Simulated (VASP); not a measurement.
A run of VASP 6.6.1:

The input INCAR:

```
SYSTEM = ThSi2
ALGO = Normal
EDIFF = 1E-6
ENCUT = 520
GGA = PE
ISIF = 2
ISMEAR = 0
LASPH = .True.
LCHARG = .False.
LREAL = .False.
LWAVE = .False.
NBANDS = 17
NELM = 100
PREC = Accurate
SIGMA = 0.05
```

Contents of KPOINTS:

```
k-points
0
Gamma
  10 10 10
  0 0 0
```

POSCAR

```
ThSi2
1.0
    0.0000000000      3.5125532525      3.5125532525
    3.5125532525      0.0000000000      3.5125532525
    3.5125532525      3.5125532525      0.0000000000
Th Si
1 2
Direct
    0.0000000000      0.0000000000      0.0000000000
    0.2500000000      0.2500000000      0.2500000000
    0.7500000000      0.7500000000      0.7500000000
```

Potentials or basis: VASP PAW PBE potentials, release 64 (Th, Si).

Command:

```console
$ cat potpaw_PBE.64/Th/POTCAR potpaw_PBE.64/Si/POTCAR > POTCAR
$ mpirun -np 1 vasp_std > vasp.out
```

Hardware: 1 thread of Intel(R) Xeon(R) Platinum 8259CL CPU @ 2.50GHz (Skylake/Cascade Lake), with other jobs on the host.

How long does it take, and how much memory?

Wall time 100 s on 1 thread of Intel(R) Xeon(R) Platinum 8259CL CPU @ 2.50GHz (Skylake/Cascade Lake) (shared host), peak memory 0.29 GiB. Counts: scf iterations 14, k points 47.
